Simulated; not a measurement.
# FeP: strong compression

One table from this session's results is given with a row withheld; the runs are named, their logs left out.

Method: DFT PBE, with the methods named in each step.

1 further run of the same task is left out (it didn't finish).

**Starting point**

The structure is cubic, space group Fm-3m (No. 225). Conventional cell: a = 4.457 Å, b = 4.457 Å, c = 4.457 Å, α = 90.00°, β = 90.00°, γ = 90.00°. Fe (site symmetry m-3m) is surrounded by 6 P at 2.23 Å. P (site symmetry m-3m) has 6 Fe at 2.23 Å as nearest neighbours.

Coordinates:

```xyz
2
Lattice="0.0000 2.2285 2.2285 2.2285 0.0000 2.2285 2.2285 2.2285 0.0000" Properties=species:S:1:pos:R:3 pbc="T T T"
Fe    0.0000    0.0000    0.0000
P     2.2285    2.2285    2.2285
```

Whether this phase is the stable one at these pressures isn't tested.

Atoms are numbered in the order of the input: Fe1, P2.

Set-up of the first run:

Contents of input.yaml:

```yaml
crystal:
  lattice:
    - [0.0, 2.2284797468, 2.2284797468]
    - [2.2284797468, 0.0, 2.2284797468]
    - [2.2284797468, 2.2284797468, 0.0]
  atoms:
    - { symbol: Fe, position: [0.0, 0.0, 0.0], spin: 2.5 }
    - { symbol: P, position: [0.5, 0.5, 0.5] }
magnetization:
  spin_polarized: true
kpoints:
  mp_grid: { grid: [15, 15, 15] }
scf:
  occupations: { method: fermi_dirac, width: 0.08 }
hamiltonian:
  xc: pbe
  pseudopotentials: { kind: paw }
output:
  forces: true
  stress: true
relax:
  f_tol: 0.005
  max_steps: 40
  cell: {}
```

On the command line:

```bash
dft run input.yaml --threads 1 --pin off --max-ram 3072MiB --backend cpu --events-out ev --progress --plain --runs-dir out
```

Among the steps run: Cell relaxed at zero pressure, PAW; Volume scaled by 1, PAW; Volume scaled by 0.88, PAW; Volume scaled by 0.88, PAW (cutoff 300 eV); Volume scaled by 0.78, PAW; Volume scaled by 0.68, PAW; Volume scaled by 0.58, PAW; Volume scaled by 0.5, PAW; Volume scaled by 0.43, PAW; Volume scaled by 0.43, PAW (core large).

One of the session's tables, all rows but one given; the rest of the session is left out.

 The rows PAW, 0.43 and PAW (core large), 0.43 agree to the last digit and may rest on the same set-up.

| method | volume over the first | volume (Å³/atom) | pressure (GPa) | moment Fe1 (μB) |
| --- | --- | --- | --- | --- |
| PAW | 1 | ? | ? | ? |
| PAW | 0.88 | 11.431 | 17.97 | 0.92 |
| PAW | 0.78 | 10.132 | 53.31 | 0.45 |
| PAW | 0.68 | 8.833 | 120.77 | 0.00 |
| PAW | 0.58 | 7.534 | 251.48 | 0.00 |
| PAW | 0.5 | 6.495 | 447.06 | 0.00 |
| PAW | 0.43 | 5.586 | 753.88 | 0.00 |
| PAW (core large) | 0.43 | 5.586 | 753.88 | 0.00 |
| PAW (cutoff 300 eV) | 0.88 | 11.431 | 20.53 | 0.96 |

Estimate the missing values for PAW, 1.

As computed: volume (Å³/atom): 12.990; pressure (GPa): 0.04; moment Fe1 (μB): 1.82. In the column «volume (Å³/atom)» it is the highest.

Caveats from the session: Other magnetic orders may lie lower; this is the state that the run reached. Warnings in the runs' records: seeded moment not kept, cutoff below recommended, datasets by core.

Time and hardware: 10 timed runs behind this (inputs of 2 atoms) took 7 to 60 s of wall time each (median 7.9 s), on one thread of Arm Neoverse V1. The hosts were shared, so the times are rough. The program was a development build.
